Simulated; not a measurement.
**BeCdO₃ single point**

Input file of the program:

```yaml
crystal:
  lattice:
    - [2.287548, -1.686529, -4.202813]
    - [0.0, 2.842049, -4.202813]
    - [3.338759, 1.686529, 4.202813]
  atoms:
    - { symbol: Cd, position: [0.342, 0.342, 0.026] }
    - { symbol: Cd, position: [0.658, 0.658, 0.974] }
    - { symbol: Be, position: [0.156, 0.156, 0.468] }
    - { symbol: Be, position: [0.844, 0.844, 0.532] }
    - { symbol: O, position: [0.54, 0.97, 0.77] }
    - { symbol: O, position: [0.26, 0.54, 0.77] }
    - { symbol: O, position: [0.97, 0.26, 0.77] }
    - { symbol: O, position: [0.46, 0.03, 0.23] }
    - { symbol: O, position: [0.74, 0.46, 0.23] }
    - { symbol: O, position: [0.03, 0.74, 0.23] }
  symmetry: { tolerance: 0.0003 }
kpoints:
  mp_grid: { grid: [6, 6, 6], shift: [0, 0, 0] }
  band_path:
    path:
      - [0.0, 0.0, 0.0]
      - [0.0, 0.0, -0.5]
      - [0.27135945, -0.27135945, -0.5]
      - [0.4572811, -0.27135945, -0.22864055]
      - [0.0, -0.5, 0.0]
      - [0.0, 0.0, 0.0]
      - [0.36432027, -0.36432027, 0.0]
      - [0.36432027, -0.27135945, -0.36432027]
      - [0.5, 0.0, -0.5]
      - [0.0, 0.0, 0.0]
    npoints: 6
magnetization:
  spin_polarized: false
scf:
  occupations: { method: fermi_dirac }
  lower_state_search: "off"
  max_iter: 200
hamiltonian:
  pseudopotentials: { kind: paw }
  xc: pbe
basis:
  ecutwfc: 420
  fft_grid_basis: typed
output:
  forces: true
  stress: true
  eigenvalues: true
  bader: true
  populations: true
  elf: true
  write_potential: true
  volumetric_format: npy
  dos:
    e_range: [-12, 8]
    de: 0.05
    projected: { site_lists: { Be: [Be], Cd: [Cd], O: [O] } }
checkpoint:
  read: saved_state
```

The saved state is an earlier solution for the same cell, perhaps on another mesh. 

Parts of the output:

```
SCF iter   1: F=—  Δρ=2.50e-3  dr2=5.30e-4
SCF iter   2: F=—  Δρ=2.38e-4  dr2=4.76e-5
SCF iter   3: F=—  Δρ=1.36e-4  dr2=1.92e-5
SCF iter   4: F=—  Δρ=7.28e-5  dr2=5.45e-6
SCF iter   5: F=—  Δρ=4.49e-5  dr2=2.19e-6
SCF iter   6: F=—  Δρ=1.24e-5  dr2=1.41e-7
SCF iter   7: F=-20085.7343 eV  Δρ=2.32e-6  dr2=5.36e-9
Free energy (F): -20085.7343 eV
Harris-Foulkes:  -20085.7343 eV  (|F-HF|=1.88e-9)
Internal energy: -20085.5226 eV  (E = F + TS)
E sigma→0 (E₀):  -20085.6285 eV
Entropy (-TS):   -0.2117 eV (-21.169 meV/atom)
Fermi energy:    8.3487 eV
--- Forces (eV/Å), atoms counted from 1 ---
  atom   1  Cd     5.8042     2.9319     1.9826
  atom   2  Cd    -5.8042    -2.9319    -1.9826
  atom   3  Be     0.1780     0.0899     0.0608
  atom   4  Be    -0.1780    -0.0899    -0.0608
  atom   5  O     -2.6281    -4.4993    -2.8107
  atom   6  O     -5.0078     0.4269    -3.1289
  atom   7  O     -5.1810    -2.4019     1.5615
  atom   8  O      2.6281     4.4993     2.8107
  atom   9  O      5.0078    -0.4269     3.1289
  atom  10  O      5.1810     2.4019    -1.5615
--- Stress (GPa, compression-positive) ---
       18.8308      -2.6157      -1.7688
       -2.6157      22.6878      -0.8935
       -1.7688      -0.8935      23.4049
  P = ⅓ Tr σ = 21.6412 GPa (216.412 kbar)
--- Löwdin populations: 10 sites ---
  site symbol       q [e]
     0     Cd     18.1288
     1     Cd     18.1288
     2     Be      0.5114
     3     Be      0.5114
     4      O      6.9819
     5      O      6.9819
     6      O      6.9819
     7      O      6.9819
     8      O      6.9819
     9      O      6.9819
  spilling = 0.0104 (of n_electrons = 80.0000)
--- Bader charges: 10 sites ---
  site symbol  charge [e]  shift [e]
     0     Cd      1.5896     0.0098
     1     Cd      1.5895     0.0098
     2     Be      1.7145     0.0002
     3     Be      1.7145     0.0002
     4      O     -1.1014     0.0032
     5      O     -1.1014     0.0032
     6      O     -1.1014     0.0032
     7      O     -1.1014     0.0032
     8      O     -1.1014     0.0032
     9      O     -1.1014     0.0032
```

Absolute energies hang on the potentials; compare differences alone.

Origin: a known structure type with other elements, at an estimated volume, so it need not be a known compound. Caveats: many states at the Fermi level without spin polarisation, so a magnetic state may lie lower; atoms or cell far from equilibrium.

Cost: the run behind this (10 atoms in its input) took 84 s of wall time on one thread (processor not recorded). The program was a development build.
